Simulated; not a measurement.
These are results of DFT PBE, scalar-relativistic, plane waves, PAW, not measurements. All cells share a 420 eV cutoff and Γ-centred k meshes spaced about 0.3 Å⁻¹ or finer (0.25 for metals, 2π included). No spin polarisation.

A search over trial structures of Zn3SnO3 gave this relaxed cell.

```yaml
crystal:
  lattice:
    - [3.37021, 0.00000, 0.00000]
    - [-1.68511, 2.91869, 0.00000]
    - [0.00000, 0.00000, 11.07236]
  atoms:
    - { symbol: Zn, position: [0.66667, 0.33333, 0.78700] }
    - { symbol: Zn, position: [0.33333, 0.66667, 0.00000] }
    - { symbol: Zn, position: [0.66667, 0.33333, 0.21299] }
    - { symbol: Sn, position: [0.00000, 0.00000, 0.50000] }
    - { symbol: O, position: [0.33333, 0.66667, 0.78572] }
    - { symbol: O, position: [0.66667, 0.33333, 0.00000] }
    - { symbol: O, position: [0.33333, 0.66667, 0.21428] }
```

Wave vectors count in units of this cell's reciprocal vectors.

Question: Is it a true minimum?

Answer: No. The phonons at Γ go imaginary, to 18i cm⁻¹ at q = (0.00, 0.00, 0.00). (Phonon run: 12×12×4 k mesh, Gaussian smearing of 0.10 eV.) With atoms moved at random and symmetry off, it falls by 94 meV/atom into R3m (No. 160). Conventional cell: a = 3.276 Å, c = 33.207 Å. Zn on its first site has 4 O at 2.00 Å; Zn on its second site is surrounded by 4 O at 2.00–2.01 Å; Sn has 1 O at 2.25 Å and 1 Zn at 2.83 Å; around O on its first site lie 3 Zn at 2.00 Å and 1 Sn at 2.25 Å; 3 more sites not described.

```xyz
7
Lattice="1.6379 0.9457 11.0690 -1.6379 0.9457 11.0690 0.0000 -1.8913 11.0690" Properties=species:S:1:pos:R:3 pbc="T T T"
Zn    0.0000    0.0000   22.1223
Zn    0.0000    0.0000    8.4017
Zn    0.0000    0.0000   16.7925
Sn    0.0000    0.0000   13.9611
O     0.0000    0.0000   11.7135
O     0.0000    0.0000   20.1245
O     0.0000    0.0000    6.3883
```

Weakly bound directions are ill-defined at this level, which has no dispersion term. Phonons of metals hang on the k mesh and the smearing.

Wall-clock times, where recorded: PBE cell relaxation (2 runs, 7 atoms), 2.5 to 7.6 min each on 1 to 4 threads; PBE phonon run, 11 min on 3 threads. They ran on Intel Xeon at 2.5 GHz (Skylake/Cascade Lake). Launch command of the longest: `dft run input.yaml --threads 3 --pin off --max-ram 7680MiB --backend cpu --events-out ev --progress --plain --runs-dir out`. This isn't a like-for-like benchmark. The hosts were shared, so the times are rough. The program was a development build.
